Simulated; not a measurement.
# LaSi2 (112): surface energy and levels, part 2 of 2

This session takes LaSi2 and sets out to cut the (112) surface, relax it and get its surface energy and levels.

DFT PBE, scalar-relativistic, plane waves, PAW.

## 6. Relaxing the (112) slab

The input, input.yaml:

```yaml
crystal:
  lattice:
    - [6.1252768489, 0.0, 0.0]
    - [0.0, 7.5997833931, 0.0]
    - [0.0, 0.0, 24.3596186273]
  atoms:
    - { symbol: Si, position: [0.0, 0.3044641738, 0.3078865936] }
    - { symbol: Si, position: [0.25, 0.8044641738, 0.3078865936] }
    - { symbol: La, position: [0.5, 0.162401122, 0.3274024826] }
    - { symbol: La, position: [0.75, 0.662401122, 0.3274024826] }
    - { symbol: Si, position: [0.25, 0.5203380701, 0.3469183715] }
    - { symbol: Si, position: [0.0, 0.0203380701, 0.3469183715] }
    - { symbol: Si, position: [0.5, 0.4668652958, 0.4229516052] }
    - { symbol: Si, position: [0.75, 0.9668652958, 0.4229516052] }
    - { symbol: La, position: [0.0, 0.3248022439, 0.4424674942] }
    - { symbol: La, position: [0.25, 0.8248022439, 0.4424674942] }
    - { symbol: Si, position: [0.75, 0.6827391921, 0.4619833832] }
    - { symbol: Si, position: [0.5, 0.1827391921, 0.4619833832] }
    - { symbol: Si, position: [0.0, 0.6292664177, 0.5380166168] }
    - { symbol: Si, position: [0.25, 0.1292664177, 0.5380166168] }
    - { symbol: La, position: [0.5, 0.4872033659, 0.5575325058] }
    - { symbol: La, position: [0.75, 0.9872033659, 0.5575325058] }
    - { symbol: Si, position: [0.25, 0.8451403141, 0.5770483948] }
    - { symbol: Si, position: [0.0, 0.3451403141, 0.5770483948] }
    - { symbol: Si, position: [0.5, 0.7916675397, 0.6530816285] }
    - { symbol: Si, position: [0.75, 0.2916675397, 0.6530816285] }
    - { symbol: La, position: [0.0, 0.6496044879, 0.6725975174] }
    - { symbol: La, position: [0.25, 0.1496044879, 0.6725975174] }
    - { symbol: Si, position: [0.75, 0.007541436, 0.6921134064] }
    - { symbol: Si, position: [0.5, 0.507541436, 0.6921134064] }
basis:
  ecutwfc: 420
kpoints:
  mp_grid: { grid: [6, 5, 1] }
hamiltonian:
  xc: pbe
scf:
  occupations: { method: gaussian, width: 0.1 }
output:
  forces: true
  eigenvalues: true
relax:
  adjacent_minimum: "off"
  f_tol: 0.02
  max_steps: 60
efield:
  axis: 3
  dipole_correction: true
  ramp_width: 0.04
```

Launch:

```console
$ dft run input.yaml --threads 4 --pin off --max-ram 10240MiB --backend cpu --events-out ev --progress --plain --runs-dir out
```

The program printed:

```text
Warning: RAYON_NUM_THREADS=4 ignored (pool sized by the plan → 4); use --threads N
Engine: dft, aarch64-unknown-linux-gnu
Pseudopotentials: kind: paw
Pseudopotential: Si, paw, valence charge 4, recommended cutoff 420 eV (normal), Si.paw
Pseudopotential: La, paw, valence charge 11, recommended cutoff 420 eV (normal), La.paw
Functional definition: PBE
  parameter kappa = 0.804
  parameter beta = 0.06672455060314922
  exchange = pbe_x(kappa = kappa, mu = beta*pi^2/3)
  correlation = pbe_c(beta = beta)
Crystal: 24 atoms, lattice volume = 1133.959 Å³
Basis set: ecut = 420 eV, 22145 PW (Γ), exchange–correlation on 90×108×360 points (8 copies of the dense FFT grid, shifted against one another)
Bands: 100, of which v1, the nominal top of the filled ones, is band 76 counted from 1 (75 counted from 0)
Symmetry: 2 space group operations
k-points: 12 of 30 (time reversal used)
Non-local potential: Si, projectors of the file, l = 0: 2, l = 1: 2, l = 2: 2
Non-local potential: La, projectors of the file, l = 0: 3, l = 1: 2, l = 2: 2, l = 3: 3
PAW form: soft (Blöchl's): semilocal exchange-correlation on the pseudo side does not see the compensation charge
PAW one-centre angular grid: Si, 110 points (default); XC on 64 Gauss nodes
PAW one-centre angular grid: La, 590 points (default); XC on 64 Gauss nodes
Initial density: superposition of atomic densities (neutral atoms: chi_scale 0, normalization atom), corrected by the library's trained network
Initial wavefunctions: pseudopotential atomic-orbital guess
Functional: x = pbe(κ = 0.804, μ = 0.2195149727645171), c = pbe(β = 0.06672455060314922)
SCF iter   1: F=—  HF=-60185.401540 eV  |F-HF|=—  |Δ(HF+E_count)|=         —  Δρ=2.20e-3  dr2=1.89e-1  ethr=1.77e-3  p=0.000 e·Å  D=2.62e-13 V/Å  ΔV_dip=-0.00 eV  dr2_dipole=2.86e-7  V_vac-E_F(+/−)=3.54/3.54 eV  ⟨swp⟩=10.3  Hψ=7382  notcnv=0  defer=2
efield: sawtooth ramp at fractional position 0.9800 (placed from the atoms, in the widest stretch of the axis that holds none; the zero of the levels goes with the place), width 0.0400; the density the first Hamiltonian is built on has a dipole p = 0.000 e·Å; the dipole correction subtracts the counter field D = 2.62e-13 V/Å, which shifts the + side's vacuum level by -0.00 eV against the − side's; the planar-averaged density in the ramp window peaks in size at 2.7e-5 e/Å³
preconditioner: auto → LDOS  [metal: Δε(μ)=0.044 eV  Ē_g=9.744 eV  σ=0.100 eV  W_gap=0.24  n_scr=132 (ndim 8)  ℏωp=12.9 eV  f_vac=0.462  D(μ)=9.06/eV (n_scr^D=32)  β→1.0]
SCF iter   2: F=—  HF=-60185.398751 eV  |F-HF|=—  |Δ(HF+E_count)|=   2.79e-3  Δρ=1.02e-3  dr2=8.88e-2  ethr=1.24e-4  p=-0.000 e·Å  D=-1.42e-5 V/Å  ΔV_dip=0.00 eV  dr2_dipole=9.85e-7  V_vac-E_F(+/−)=3.58/3.58 eV  ⟨swp⟩=3.0  Hψ=2326  notcnv=0  defer=160
SCF iter   3: F=—  HF=-60185.390618 eV  |F-HF|=—  |Δ(HF+E_count)|=   8.13e-3  Δρ=2.99e-4  dr2=3.36e-3  ethr=5.84e-5  p=0.000 e·Å  D=2.27e-7 V/Å  ΔV_dip=-0.00 eV  dr2_dipole=1.06e-8  V_vac-E_F(+/−)=3.51/3.51 eV  ⟨swp⟩=2.5  Hψ=1739  notcnv=0  defer=160
SCF iter   4: F=—  HF=-60185.390681 eV  |F-HF|=—  |Δ(HF+E_count)|=   6.30e-5  Δρ=9.10e-5  dr2=2.07e-4  ethr=2.21e-6  p=0.000 e·Å  D=2.54e-6 V/Å  ΔV_dip=-0.00 eV  dr2_dipole=1.80e-8  V_vac-E_F(+/−)=3.52/3.52 eV  ⟨swp⟩=2.0  Hψ=2047  notcnv=0  defer=157
SCF iter   5: F=—  HF=-60185.390691 eV  |F-HF|=—  |Δ(HF+E_count)|=   9.24e-6  Δρ=2.87e-5  dr2=2.79e-5  ethr=1.36e-7  p=-0.000 e·Å  D=-3.94e-7 V/Å  ΔV_dip=0.00 eV  dr2_dipole=2.56e-11  V_vac-E_F(+/−)=3.52/3.52 eV  ⟨swp⟩=2.0  Hψ=1939  notcnv=0  defer=157
SCF iter   6: F=-60185.390691 eV  HF=-60185.390692 eV  |F-HF|=1.26e-6  |Δ(HF+E_count)|=   1.86e-6  Δρ=9.06e-6  dr2=2.97e-6  ethr=6.58e-9  p=0.000 e·Å  D=3.80e-7 V/Å  ΔV_dip=-0.00 eV  dr2_dipole=3.74e-10  V_vac-E_F(+/−)=3.52/3.52 eV  ⟨swp⟩=29.9  Hψ=8225  notcnv=0
SCF 1 converged in 6 iterations: F = -60185.390691 eV  dr2 = 2.97e-6
relax step   1: F+E_penalty+E_count = -60185.39069112 eV  Δ(F+E_penalty+E_count) = +0.000e0 eV  max|allowed force component| = 5.315e-1 eV/Å  Δτ_max = 0.0000 Å  (6 SCF iters, dr2 threshold 1.00e-5 eV, accepted)
[... 12 lines left out ...]
relax step   2: F+E_penalty+E_count = -60185.50379688 eV  Δ(F+E_penalty+E_count) = -1.131e-1 eV  max|allowed force component| = 5.876e-1 eV/Å  Δτ_max = 0.1897 Å  (6 SCF iters, dr2 threshold 1.77e-5 eV, accepted)
[... 8 lines left out ...]
relax step   3: F+E_penalty+E_count = -60185.65031857 eV  Δ(F+E_penalty+E_count) = -1.465e-1 eV  max|allowed force component| = 8.818e-2 eV/Å  Δτ_max = 0.1015 Å  (5 SCF iters, dr2 threshold 2.16e-5 eV, accepted)
[... 10 lines left out ...]
relax step   4: F+E_penalty+E_count = -60185.65054345 eV  Δ(F+E_penalty+E_count) = -2.249e-4 eV  max|allowed force component| = 1.366e-1 eV/Å  Δτ_max = 0.0813 Å  (7 SCF iters, dr2 threshold 4.86e-7 eV, accepted)
[... 9 lines left out ...]
relax step   5: F+E_penalty+E_count = -60185.67145432 eV  Δ(F+E_penalty+E_count) = -2.091e-2 eV  max|allowed force component| = 1.953e-2 eV/Å  Δτ_max = 0.0332 Å  (6 SCF iters, dr2 threshold 1.17e-6 eV, accepted)
[... 7 lines left out ...]
relax step   6: F+E_penalty+E_count = -60185.67145447 eV  Δ(F+E_penalty+E_count) = -1.485e-7 eV  max|allowed force component| = 1.951e-2 eV/Å  Δτ_max = 0.0000 Å  (3 SCF iters, accepted)
SCF converged after 3 iterations
Free energy (F): -60185.671454 eV
Harris-Foulkes:  -60185.671454 eV  (|F-HF|=1.04e-8)
Internal energy: -60185.642356 eV  (E = F + TS)
E sigma→0 (E₀):  -60185.656905 eV
Entropy (-TS):   -0.029098 eV (-1.212 meV/atom)
Fermi energy:    3.023201 eV
Dipole field:    D = 0.000002 V/Å  (p = 0.000015 e·Å, saw-weighted, corrected)
Work function:   Φ+ = 3.7228 eV   Φ− = 3.7229 eV
Levels:          The Fermi level and band energies are counted from a zero that moves with the ramp; work functions are not
--- Per-component energies (eV) ---
  E_band       = -1225.804270
  E_kinetic    = 2174.359720
  E_local      = -57399.913314  (includes V_loc(G=0)·N_el)
  E_nonlocal   = 1174.844367
  E_hartree    = 27650.138293
  E_xc         = -1998.210889
  E_vxc        = -1929.149824  (∫ρ·V_xc dr)
  E_paw        = -51533.685048  (= ΣΔE_a)
  E_vpaw       = -546.245590  (= ΣTr[D̂ρ^β])
  E_aug_tail   = 0.000100  (compensation charges beyond the density's cutoff)
  E_efield     = 0.000000  (sawtooth field / dipole correction)
  E_vefield    = 0.000000  (∫n·V_field dr)
  E_ewald      = 19746.824416
  E_smearing   = -0.029098  (= −TS)
  E_closure    = 0.000000  (closes the sum)
  Σ components = -60185.671454   (vs F -60185.671454, Δ=0.00e0)
--- Forces (eV/Å), atoms counted from 1 ---
  atom   1  Si    -0.01893991    -0.01287514     0.00869035
  atom   2  Si     0.01893991    -0.01287514     0.00869035
  atom   3  La     0.01950766    -0.01053315     0.00315152
  atom   4  La    -0.01950766    -0.01053315     0.00315152
  atom   5  Si    -0.00160018     0.01690588    -0.01377284
  atom   6  Si     0.00160018     0.01690588    -0.01377284
  atom   7  Si     0.00466071     0.00316126    -0.00047500
  atom   8  Si    -0.00466071     0.00316126    -0.00047500
  atom   9  La    -0.00035833     0.00031025     0.01165479
  atom  10  La     0.00035833     0.00031025     0.01165479
  atom  11  Si     0.01065923    -0.00343390    -0.00239800
  atom  12  Si    -0.01065923    -0.00343390    -0.00239800
  atom  13  Si    -0.01066369     0.00342661     0.00240012
  atom  14  Si     0.01066369     0.00342661     0.00240012
  atom  15  La    -0.00034828    -0.00031020    -0.01165250
  atom  16  La     0.00034828    -0.00031020    -0.01165250
  atom  17  Si    -0.00465616    -0.00315313     0.00047611
  atom  18  Si     0.00465616    -0.00315313     0.00047611
  atom  19  Si     0.00160647    -0.01689369     0.01376930
  atom  20  Si    -0.00160647    -0.01689369     0.01376930
  atom  21  La     0.01949899     0.01053040    -0.00315546
  atom  22  La    -0.01949899     0.01053040    -0.00315546
  atom  23  Si     0.01893212     0.01286399    -0.00869007
  atom  24  Si    -0.01893212     0.01286399    -0.00869007
  max |Σ_I F_I| component: 3.36e-6 eV/Å
--- Band table (eV; the first three rows and the last of 12) ---
  k-point 0: bands = ["-29.8142", "-29.8142", "-29.7891", "-29.7891", "-29.5116", "-29.4839", "-29.4729", "-29.4719", "-13.7967", "-13.7748", "-13.7416", "-13.7255", "-13.7114", "-13.6826", "-13.6109", "-13.6046", "-13.5949", "-13.5921", "-13.5200", "-13.4688", "-13.4434", "-13.4333", "-13.3959", "-13.3867", "-13.3602", "-13.2663", "-13.2654", "-13.2540", "-13.2276", "-13.2157", "-13.1551", "-13.0850", "-7.8298", "-7.2477", "-6.6492", "-6.4248", "-6.2655", "-5.9989", "-5.6864", "-4.9354", "-4.6006", "-4.4684", "-4.3286", "-4.2168", "-3.6827", "-2.7447", "-1.5309", "-1.0547", "-1.0388", "-0.6956", "-0.6754", "-0.3308", "-0.2307", "-0.0869", "0.0630", "0.2219", "0.2295", "0.4443", "0.6183", "0.7333", "0.8156", "0.9101", "0.9444", "1.0674", "1.1221", "1.2366", "1.4681", "1.5115", "1.7414", "1.7524", "1.8596", "2.4682", "2.6607", "2.6755", "2.7039", "3.0904", "3.3081", "3.3890", "3.4055", "3.5034", "3.7519", "3.7828", "3.9513", "4.0053", "4.1477", "4.1573", "4.1761", "4.2067", "4.3667", "4.4988", "4.5119", "4.5454", "4.5789", "4.6247", "4.6299", "4.6543", "4.6806", "4.7255", "4.7376", "4.7441"]
[... 3 lines left out ...]
--- Relaxed structure (6 steps of the walk, 6 accepted, 0 SCFs on fresh bases) ---
  F+E_penalty+E_count = -60185.67145447 eV   max|allowed force component| = 1.951e-2 eV/Å
  atoms:
    - { symbol: Si, position: [-0.006371222829606159, 0.3072782934719653, 0.30745857943401006] }
    - { symbol: Si, position: [0.2563712228296062, 0.8072782934719656, 0.30745857943401006] }
    - { symbol: La, position: [0.5003171533625372, 0.16569362485262412, 0.33087266071446064] }
    - { symbol: La, position: [0.7496828466374627, 0.6656936248526242, 0.33087266071446064] }
    - { symbol: Si, position: [0.2571726782176198, 0.5180539705504866, 0.3411722301647033] }
    - { symbol: Si, position: [-0.0071726782176198415, 0.018053970550486617, 0.3411722301647033] }
    - { symbol: Si, position: [0.488482745954347, 0.46552523618998926, 0.421845401026127] }
    - { symbol: Si, position: [0.7615172540456531, 0.9655252361899895, 0.421845401026127] }
    - { symbol: La, position: [0.001830968302317319, 0.3247724352723382, 0.4430667653542705] }
    - { symbol: La, position: [0.24816903169768273, 0.8247724352723382, 0.4430667653542705] }
    - { symbol: Si, position: [0.7468805457250327, 0.6806263747745088, 0.46079981934810554] }
    - { symbol: Si, position: [0.5031194542749674, 0.18062637477450874, 0.46079981934810554] }
    - { symbol: Si, position: [0.003119542674056263, 0.6313792858788106, 0.5392001742145699] }
    - { symbol: Si, position: [0.24688045732594377, 0.1313792858788106, 0.5392001742145699] }
    - { symbol: La, position: [0.5018307776301844, 0.4872331994720094, 0.5569332110981821] }
    - { symbol: La, position: [0.7481692223698155, 0.9872331994720095, 0.5569332110981821] }
    - { symbol: Si, position: [0.26151723613979, 0.8464802829894028, 0.5781545866561335] }
    - { symbol: Si, position: [-0.01151723613979005, 0.34648028298940264, 0.5781545866561335] }
    - { symbol: Si, position: [0.4928271932749549, 0.793951610360205, 0.658827824426602] }
    - { symbol: Si, position: [0.7571728067250453, 0.2939516103602048, 0.658827824426602] }
    - { symbol: La, position: [0.0003173911931008416, 0.646312017736455, 0.6691273534605745] }
    - { symbol: La, position: [0.2496826088068992, 0.14631201773645486, 0.6691273534605745] }
    - { symbol: Si, position: [0.7563715312461068, 0.00472732745120602, 0.692541394102262] }
    - { symbol: Si, position: [0.49362846875389343, 0.5047273274512061, 0.692541394102262] }
```

Run time: 6.3 min. Hardware: 4 threads of Arm Neoverse V1, shared host; peak memory 3 GiB.

The steps of the relaxation:

```
step  energy from step 1 (eV/cell)  largest force component (eV/Å)
   1                        0.0000                          0.5315
   2                       -0.1131                          0.5876
   3                       -0.2596                          0.0882
   4                       -0.2599                          0.1366
   5                       -0.2808                          0.0195
   6                       -0.2808                          0.0195
```

Step 1 is the start.

Read from this run: work function 3.72 eV.

Plane-averaged electrostatic potential energy of an electron across the slab, counted from the Fermi level:

(z (Å), V (eV)): (1.62, 3.72), (2.17, 3.72), (2.44, 3.72), (2.98, 3.72), (3.25, 3.72), (3.79, 3.72), (4.33, 3.71), (4.60, 3.70), (5.14, 3.64), (5.41, 3.57), (5.95, 3.14), (6.50, 1.59), (6.77, -0.33), (7.31, -7.66), (7.58, -11.15), (8.12, -12.52), (8.39, -11.07), (8.93, -3.59), (9.47, -0.90), (9.74, -3.09), (10.29, -10.24), (10.56, -11.88), (11.10, -11.51), (11.64, -5.24), (11.91, -1.86), (12.45, -1.86), (12.72, -5.24), (13.26, -11.51), (13.80, -11.88), (14.07, -10.24), (14.62, -3.09), (14.89, -0.90), (15.43, -3.59), (15.97, -11.07), (16.24, -12.52), (16.78, -11.15), (17.05, -7.66), (17.59, -0.33), (17.86, 1.59), (18.41, 3.14), (18.95, 3.57), (19.22, 3.64), (19.76, 3.70), (20.03, 3.71), (20.57, 3.72), (21.11, 3.72), (21.38, 3.72), (21.92, 3.72), (22.19, 3.72), (22.74, 3.72)

## 7. What the (112) slab gives

The surface energy is (E_slab − N·E_bulk) / 2A, with N = 24 atoms and A = 46.55 Å².

|  | as cut | relaxed |
| --- | --- | --- |
| surface energy, mean of both faces | 0.73 J/m² | 0.68 J/m² |
| work function | 3.52 eV | 3.72 eV |
| dipole along +c (e·Å/cell) | 0.000 | 0.000 |

Spacings of the planes, from the bottom up:

```tsv
plane	atoms	spacing to the next, as cut (Å)	relaxed (Å)	change (%)	rumpling (Å)
1	Si2	0.475	0.570	+20.0	0.000
2	La2	0.475	0.251	-47.2	0.000
3	Si2	1.852	1.965	+6.1	0.000
4	Si2	0.475	0.517	+8.7	0.000
5	La2	0.475	0.432	-9.1	0.000
6	Si2	1.852	1.910	+3.1	0.000
7	Si2	0.475	0.432	-9.1	0.000
8	La2	0.475	0.517	+8.7	0.000
9	Si2	1.852	1.965	+6.1	0.000
10	Si2	0.475	0.251	-47.2	0.000
11	La2	0.475	0.570	+20.0	0.000
12	Si2				0.000
```

## 8. Results

This closing draws on all 2 parts.

| quantity | value |
| --- | --- |
| surface energy, (112), cut with Si on top | 0.68 J/m² |
| work function, (112), cut with Si on top | 3.72 eV |

What this shows: On (112) the top spacing expands by 20.0 %, and relaxation gains 0.050 J/m² a face. Another spacing, gap 10 from the bottom, changes more, by -47.2 %. The runs treat La without spin-orbit coupling.
